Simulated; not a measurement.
**Structures of Nb$_{3}$Br: which is lowest?**

Plane-wave DFT with scalar-relativistic PAW potentials, cutoff 420 eV, Γ-centred meshes chosen by cell and gap, Gaussian smearing with energies taken to zero width. Every cell was relaxed (cell and atoms) in a run of its own, within the symmetry of its start. Functional: PBE.

Relaxed structures (starts from databases or built by putting these elements on another compound's sites):
A. P4/mmm, 4 atoms in the computed cell, a = 4.748 Å, c = 3.238 Å; sites (symmetry × multiplicity) Nb 4/mmm × 1 + mmm. × 2, Br 4/mmm × 1; start: built
B. R-3c, 8 atoms in the computed cell, a = 6.148 Å, c = 14.632 Å; sites (symmetry × multiplicity) Nb .2 × 18, Br -3. × 6; start: built

Problem. Rank them by energy. Could pressure change the order?

Solution.
| structure | group | E − E(lowest) (meV/atom) | V (Å³/atom) | gap on mesh (eV) |
| --- | --- | --- | --- | --- |
| A | P4/mmm | 0.0 | 18.25 | 0.00 |
| B | R-3c | 135 | 19.95 | 0.00 |

A is lowest, 135 meV/atom under B. The lowest is also the densest of these, so pressure wouldn't bring one of the others in at first order. Other structures may lie lower than all of these, and vibrations aren't counted.

Run times: of two timed runs behind this (PBE cell relaxation; inputs of 4 to 8 atoms), the shorter took 2.3 min of wall time and the longer 7.3 min, on one thread of Arm Neoverse V1. Launch command: `dft run input.yaml --threads 1 --pin off --max-ram 2560MiB --backend cpu --events-out ev --progress --plain --runs-dir out`. The hosts were shared with other jobs. The program was a development build.
